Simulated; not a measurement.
What a trial cell of CrF₂ relaxes into

The calculation used DFT PBE, scalar-relativistic, plane waves, PAW. Cutoff 420 eV, Γ-centred k mesh, Gaussian smearing, collinear spin, first started from parallel moments.

CrF₂ was placed on the fluorite structure type (Fm-3m, No. 225), with Cr in place of Ca, at a guessed volume.

```xyz
3
Lattice="0.0000 2.6816 2.6816 2.6816 0.0000 2.6816 2.6816 2.6816 0.0000" Properties=species:S:1:pos:R:3 pbc="T T T"
Cr    0.0000    0.0000    0.0000
F     1.3408    1.3408    1.3408
F     4.0223    4.0223    4.0223
```

Cell and atoms relax at zero pressure; the relaxation can't lower the symmetry of the start. After a coarse first stage the cell is made exact in the group found at 0.06 Å.

The zero of energy is the elements' standard structures at the same level (F₂ as a molecule); no fitted shifts are applied.

(1) Describe the relaxed structure.

(2) What are its volume, energy, gap and moment?

Answers

(1) It keeps Fm-3m (No. 225). The result has the fluorite structure. Conventional cell: a = 5.197 Å. Around Cr lie 8 F at 2.25 Å; around F lie 4 Cr at 2.25 Å and 6 F at 2.60 Å.

```xyz
3
Lattice="0.0000 2.5987 2.5987 2.5987 0.0000 2.5987 2.5987 2.5987 0.0000" Properties=species:S:1:pos:R:3 pbc="T T T"
Cr    0.0000    0.0000    0.0000
F     1.2993    1.2993    1.2993
F     3.8980    3.8980    3.8980
```

(2) The volume per atom is 11.70 Å³, the density is 4.26 g/cm³ and the energy over the elements is -1.98 eV/atom. The gap on the 16×16×16 mesh is 0 eV (a metal) and the net moment per atom is 1.33 μB. The largest site moment is 3.40 μB.

The final run used a 16×16×16 mesh on its 3-atom cell and 0.10 eV smearing. The k mesh leaves about 4 meV/atom of noise in metals. Symmetry constrained the relaxation, so the result can be a saddle point. The steps took about 70 core-seconds in all.

Cost: 3 runs of about 1.2 core-minutes in all, on Arm Neoverse V1 (shared hosts).